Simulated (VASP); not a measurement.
# Si3Ge5 (Cmm2) in VASP: further runs

The runs below take Si3Ge5 through relaxation of cell and atoms, with PBEsol.

Everything below comes from runs of VASP 6.6.1. Logs are shortened: lines on timing, memory, paths and dates and some standing lists are left out, and cuts for length are marked.

### 1 Starting point

Symmetry: Cmm2, No. 35, orthorhombic system. The conventional cell has a = 7.879 Å, b = 7.879 Å, c = 5.571 Å, α = 90.00°, β = 90.00°, γ = 90.00°. Ge (site symmetry 2) is surrounded by 2 Ge at 2.41 Å and 2 Si at 2.41 Å. Ge (site symmetry mm2) has 2 Ge at 2.41 Å and 2 Si at 2.41 Å as nearest neighbours. Ge (site symmetry m) has 3 Ge at 2.41 Å and 1 Si at 2.41 Å as nearest neighbours. Around Si (site symmetry mm2) lie 2 Ge at 2.41 Å and 2 Si at 2.41 Å. Si (site symmetry m) is surrounded by 3 Ge at 2.41 Å and 1 Si at 2.41 Å.

The cell was built by a generator and needn't be a form met in nature.

### 2 Relaxation of cell and atoms, PBEsol

INCAR

```
ALGO     = Normal         # electronic algorithm
EDIFF    = 1E-6           # SCF threshold, eV
EDIFFG   = -0.01          # ionic threshold
ENCUT    = 600            # plane-wave cutoff, eV
GGA      = PS             # functional
IBRION   = 2              # ionic algorithm
ISIF     = 3              # what is computed and relaxed
ISMEAR   = 0              # smearing method
KPAR     = 4            
LASPH    = True           # aspherical terms in the spheres
LCHARG   = False          # write CHGCAR
LREAL    = False          # projectors in reciprocal space
LWAVE    = False          # write WAVECAR
NELM     = 80             # most SCF steps
NSW      = 90             # ionic steps
PREC     = Accurate       # precision mode
SIGMA    = 0.03           # smearing width, eV
```

KPOINTS

```
k-points
0
Gamma
  6 6 6
```

POSCAR

```
Si3Ge5
1.0
    5.5713075000      0.0000000000      0.0000000000
    0.0000000000     -5.5713075000      0.0000000000
    0.0000000000      0.0000000000     -5.5713075000
Ge Si
5 3
Direct
    0.7500000000      0.7500000000      0.7500000000
    0.2500000000      0.2500000000      0.7500000000
    0.2500000000      0.7500000000      0.2500000000
    0.5000000000      0.0000000000      0.0000000000
    0.0000000000      0.5000000000      0.0000000000
    0.7500000000      0.2500000000      0.2500000000
    0.0000000000      0.0000000000      0.5000000000
    0.5000000000      0.5000000000      0.5000000000
```

Potentials or basis: VASP PAW PBE potentials, release 64 (Ge_d, Si).

Run with:

```console
$ cat potpaw_PBE.64/Ge_d/POTCAR potpaw_PBE.64/Si/POTCAR > POTCAR
$ mpirun -np 4 vasp_std > vasp.out
```

OUTCAR:

```text
EDIFF = 1E-6
   EDIFFG = -0.01
   ENCUT = 600
   GGA = PS
   IBRION = 2
   ISIF = 3
   ISMEAR = 0
   LASPH = True
   LREAL = False
   NELM = 80
   NSW = 90
   PREC = Accurate

 ion  position               nearest neighbor table
   1  0.750  0.750  0.750-   4 2.41   5 2.41   7 2.41   8 2.41
   2  0.250  0.250  0.750-   4 2.41   5 2.41   7 2.41   8 2.41
   3  0.250  0.750  0.250-   4 2.41   5 2.41   7 2.41   8 2.41
   4  0.500  0.000  0.000-   1 2.41   2 2.41   3 2.41   6 2.41
   5  0.000  0.500  0.000-   1 2.41   2 2.41   3 2.41   6 2.41
   6  0.750  0.250  0.250-   4 2.41   5 2.41   7 2.41   8 2.41
   7  0.000  0.000  0.500-   1 2.41   2 2.41   3 2.41   6 2.41
   8  0.500  0.500  0.500-   1 2.41   2 2.41   3 2.41   6 2.41

  LATTYP: Found a simple cubic cell.
 ALAT       =     5.5713075000

  Lattice vectors:

 A1 = (   5.5713075000,   0.0000000000,   0.0000000000)
 A2 = (   0.0000000000,  -5.5713075000,   0.0000000000)
 A3 = (   0.0000000000,   0.0000000000,  -5.5713075000)

Analysis of symmetry for initial positions (statically):
=====================================================================
 Subroutine PRICEL returns:
 Original cell was already a primitive cell.

 Routine SETGRP: Setting up the symmetry group for a
 simple cubic supercell.

 Subroutine GETGRP returns: Found  4 space group operations
 (whereof  2 operations were pure point group operations)
 out of a pool of 48 trial point group operations.

The static configuration has the point symmetry C_1h.
 The point group associated with its full space group is C_2v.

Analysis of symmetry for dynamics (positions and initial velocities):
=====================================================================
 Subroutine PRICEL returns:
 Original cell was already a primitive cell.

 Routine SETGRP: Setting up the symmetry group for a
 simple cubic supercell.

 Subroutine GETGRP returns: Found  4 space group operations
 (whereof  2 operations were pure point group operations)
 out of a pool of 48 trial point group operations.

The dynamic configuration has the point symmetry C_1h.
 The point group associated with its full space group is C_2v.

 Subroutine INISYM returns: Found  4 space group operations
 (whereof  2 operations are pure point group operations),
 and found     1 'primitive' translations

----------------------------------------------------------------------------------------

                                     Primitive cell

  volume of cell :     172.9304

  direct lattice vectors                    reciprocal lattice vectors
     5.571307500  0.000000000  0.000000000     0.179491080  0.000000000  0.000000000
[... 107 lines left out ...]
   TEBEG  =    0.0;   TEEND  =   0.0 temperature during run
   PSTRESS=    0.0 pullay stress
   NELECT =      82.0000    total number of electrons
   NUPDOWN=      -1.0000    fix difference up-down
   EMIN   =  10.00;   EMAX   =-10.00  energy-range for DOS
   EFERMI =   0.00;   METHOD = LEGACY
   ISMEAR =     0;   SIGMA  =   0.03  broadening in eV -4-tet -1-fermi 0-gaus
   EFERMI_NEDOS =   21; number of points for ismear=-14 and -15
   IALGO  =     38    algorithm
   IMIX   =      4    mixing-type and parameters
     AMIX     =   0.40;   BMIX     =  1.00
     AMIX_MAG =   1.60;   BMIX_MAG =  1.00
  volume/ion in A,a.u.               =      21.62       145.87
  Fermi-wavevector in a.u.,A,eV,Ry     =   1.276602  2.412429 22.173600  1.629714
  Thomas-Fermi vector in A             =   2.409249
   LORBIT       =      0    0 simple, 1 ext, 2 COOP (PROOUT), +10 PAW based schemes
   GGA     = PS    functional components
   LHFCALC =     F    Hartree Fock is set to
   AEXX    =    0.0000 exact exchange contribution
   IVDW    =     0    specifies the selected vdW correction
   LEPSILON=     F    determine dielectric tensor
   LRPA    =     F    only Hartree local field effects (RPA)
 conjugate gradient relaxation of ions
 non-spin polarized calculation
 Gauss-broadening in eV      SIGMA  =   0.03
  energy-cutoff  :      600.00
  volume of cell :      172.93
 maximum number of plane-waves:      5832
 NGX is ok and might be reduce to    48
   NGX = 23   NGY = 23   NGZ = 23

--------------------------------------- Ionic step        1  -------------------------------------------

 number of electron      82.0000057 magnetization

 Free energy of the ion-electron system (eV)
  ---------------------------------------------------
  ext. energy  EPLUGINS =         0.00000000
  ---------------------------------------------------
  free energy    TOTEN  =       -41.78699193 eV

  energy without entropy =      -41.78699193  energy(sigma->0) =      -41.78699193

------------------------ aborting loop because EDIFF is reached ----------------------------------------

  FORCE on cell =-STRESS in cart. coord.  units (eV):
  Direction    XX          YY          ZZ          XY          YZ          ZX
  --------------------------------------------------------------------------------------
  -------------------------------------------------------------------------------------
  Total        0.1717523      0.1717523      0.1615813      0.0650178     -0.0000000      0.0000000
  in kB        1.5912621      1.5912621      1.4970292      0.6023813     -0.0000000      0.0000000
  external PRESSURE =       1.5598511 kB  Pullay stress =       0.0000000 kB
[... 155 lines left out ...]
--------------------------------------- Ionic step        5  -------------------------------------------

 number of electron      82.0000008 magnetization

 Free energy of the ion-electron system (eV)
  ---------------------------------------------------
  ext. energy  EPLUGINS =         0.00000000
  ---------------------------------------------------
  free energy    TOTEN  =       -41.83868973 eV

  energy without entropy =      -41.83868973  energy(sigma->0) =      -41.83868973

 E-fermi :   5.3250     XC(G=0):  -9.9363

 val. band max:        5.1950373412   @ k =   0.0000   0.0000   0.0000
 cond. band min:       5.4550397378   @ k =   0.5000   0.5000   0.5000
 fundamental gap:      0.2600023966
 Fermi energy:         5.3250280356

 k-point     1 :       0.0000    0.0000    0.0000
  band No.  band energies     occupation
      1     -19.4029      2.00000
      2     -19.3970      2.00000
      3     -19.3664      2.00000
      4     -19.3583      2.00000
      5     -19.3247      2.00000
      6     -19.3236      2.00000
[... 1237 lines left out ...]
     48       9.7746      0.00000
     49      10.0693      0.00000

 [... further k-points ...]
[... 5 lines left out ...]
  --------------------------------------------------------------------------------------
  -------------------------------------------------------------------------------------
  Total        0.0532560      0.0532560      0.0516877     -0.0558537     -0.0000000      0.0000000
  in kB        0.4926743      0.4926743      0.4781661     -0.5167057     -0.0000000      0.0000000
  external PRESSURE =       0.4878383 kB  Pullay stress =       0.0000000 kB
[... 23 lines left out ...]
  FREE ENERGIE OF THE ION-ELECTRON SYSTEM (eV)
  ---------------------------------------------------
  free  energy   TOTEN  =       -41.8386897312 eV

  energy  without entropy=      -41.8386897312  energy(sigma->0) =      -41.83868973

 reached required accuracy - stopping structural energy minimisation
```

OSZICAR:

```text
N       E                     dE             d eps       ncg     rms          rms(c)
DAV:   1     0.941676067206E+03    0.94168E+03   -0.41499E+04  6260   0.426E+03
[... 43 lines left out ...]
DAV:   1    -0.418465705714E+02   -0.82904E-02   -0.12764E-01  6649   0.442E+00    0.529E-01
DAV:   2    -0.418408421258E+02    0.57284E-02   -0.12233E-02  6641   0.149E+00    0.277E-01
DAV:   3    -0.418387797783E+02    0.20623E-02   -0.47371E-03  6705   0.108E+00    0.680E-02
DAV:   4    -0.418387178917E+02    0.61887E-04   -0.79885E-04  6177   0.910E-01    0.396E-02
DAV:   5    -0.418386886772E+02    0.29215E-04   -0.20332E-04  7645   0.376E-01    0.176E-02
DAV:   6    -0.418386899876E+02   -0.13104E-05   -0.83393E-05  5803   0.106E-01    0.654E-03
DAV:   7    -0.418386897312E+02    0.25638E-06   -0.63232E-06  5229   0.416E-02
   5 F= -.41838690E+02 E0= -.41838690E+02  d E =-.536753E-03
```

CONTCAR:

```text
Si3Ge5
   1.00000000000000
     5.5742249699132183    0.0000997217672902    0.0000000000000000
    -0.0000997217672902   -5.5742249699132183    0.0000000000000000
    -0.0000000000000000    0.0000000000000000   -5.5737841883265631
  Ge              Si
     5     3
Direct
     0.7500000000000000    0.7500000000000000    0.7442359786384762
     0.2500000000000000    0.2500000000000000    0.7442359786384762
     0.2500000000000000    0.7500000000000000    0.2558387547806446
     0.5028602388146364    0.0028602388146365    0.0028141751313993
     0.9971397611853636    0.4971397611853635    0.0028141751313993
     0.7500000000000000    0.2500000000000000    0.2553113945895190
     0.9974048363221221    0.0025951636778781    0.4973747715450427
     0.5025951636778779    0.4974048363221219    0.4973747715450427

  0.00000000E+00  0.00000000E+00  0.00000000E+00
  0.00000000E+00  0.00000000E+00  0.00000000E+00
  0.00000000E+00  0.00000000E+00  0.00000000E+00
  0.00000000E+00  0.00000000E+00  0.00000000E+00
  0.00000000E+00  0.00000000E+00  0.00000000E+00
  0.00000000E+00  0.00000000E+00  0.00000000E+00
  0.00000000E+00  0.00000000E+00  0.00000000E+00
  0.00000000E+00  0.00000000E+00  0.00000000E+00
```

Run time: 4.5 min. Hardware: 4 MPI ranks of Intel Xeon 6975P-C (Granite Rapids), shared host; peak memory 0.6 GiB.

Results:

```yaml
Free_energy: -41.8387 eV
Relaxed_volume: 21.65 Å³/atom
Relaxed_cell: a = 5.574 Å, b = 5.574 Å, c = 5.574 Å, α = 90.00°, β = 90.00°, γ = 90.00°
Space_group_after_relaxing_to_0.05_Å: Cmm2 (No. 35)
Energy_gained_by_relaxing: 6.5 meV/atom
Ionic_steps: 5
Pressure_after_relaxing: 0.0 GPa
Largest_force_after_relaxing: 0.007 eV/Å
Band_gap_on_the_k_mesh: 0.26 eV, indirect (least direct gap 0.37 eV)
```

Forces in eV/Å, atoms in the order of the input:
```
Ge   0.000  0.000  0.002
Ge   0.000  0.000  0.002
Ge   0.000  0.000  0.003
Ge  -0.002  0.002  0.001
Ge   0.002 -0.002  0.001
Si   0.000  0.000 -0.007
Si  -0.004 -0.004 -0.001
Si   0.004  0.004 -0.001
```

Step by step:
| step | energy change (eV) | largest force (eV/Å) | pressure (GPa) | volume (Å³) |
| --- | --- | --- | --- | --- |
| 1 | 0.0000 | 0.4962 | 0.16 | 172.93 |
| 2 | -0.0478 | 0.1429 | -0.12 | 173.46 |
| 3 | -0.0512 | 0.0389 | -0.28 | 173.64 |
| 4 | -0.0513 | 0.0409 | 0.06 | 172.64 |
| 5 | -0.0517 | 0.0065 | 0.05 | 173.19 |

Final structure:
```
Ge Si
1.0
     5.57422    0.00010    0.00000
    -0.00010   -5.57422    0.00000
     0.00000    0.00000   -5.57378
Ge Si
5 3
Direct
  0.75000 0.75000 0.74424
  0.25000 0.25000 0.74424
  0.25000 0.75000 0.25584
  0.50286 0.00286 0.00281
  0.99714 0.49714 0.00281
  0.75000 0.25000 0.25531
  0.99740 0.00260 0.49737
  0.50260 0.49740 0.49737
```

Caveat: the PAW data sets were made with another functional, which shifts forces and pressure a little. A k mesh can miss the band edges.

(Part 1 of 2 ends here.)
